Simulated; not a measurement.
**Ni$_{3}$Ge: computed properties**

The calculation used DFT PBE, scalar-relativistic, plane waves, PAW.

Cutoff 420 eV; k points 14×14×12 on the computed 4-atom cell (Γ-centred); Gaussian smearing, width 0.10 eV; no spin polarisation.

The structure is relaxed at this level of theory with its symmetry kept, and needn't be the ground state of this composition.

Space group Cmmm (No. 65), orthorhombic, a = 4.887 Å, b = 4.967 Å, c = 4.161 Å. Ni on a site of symmetry mmm is surrounded by 4 Ni at 2.42 Å and 4 Ge at 2.44–2.48 Å; Ni on a site of symmetry m2m is surrounded by 6 Ni at 2.42–2.50 Å and 2 Ge at 2.43 Å; Ge is surrounded by 8 Ni at 2.43–2.48 Å.

| Item | Value |
| --- | --- |
| Volume per atom | 12.63 Å³ |
| Formation energy from the elements' standard states (uncorrected) | +0.079 eV/atom |
| Kohn–Sham band gap | none (metal) |
| Density of states at the Fermi level | 3.6 states/eV per cell |
| Orbital (Löwdin) character within 0.5 eV of the Fermi level | Ni 3d 86 % |
| Bader charge by site (e) | Ni (1 in the cell) -0.12, Ni (2 in the cell) -0.05, Ge (1 in the cell) 0.21 |

A magnetic start lost its moments in a first run, so spin was left out; other magnetic orders weren't tried.

The cell was found from a structure generator's guess, not taken from experiment. Löwdin shares on free-atom orbitals overweight diffuse shells.

Wall times with 4 atoms in the input, where recorded: PBE single point (2 runs), 5.2 to 38 s each; PBE cell relaxation, 72 s. They ran on 4 threads of Arm Neoverse V1. Launch command: `dft run input.yaml --threads 4 --pin off --max-ram 8192MiB --backend cpu --events-out ev --progress --plain --runs-dir out`. This isn't a like-for-like benchmark. The hosts were shared with other jobs. The program was a development build.
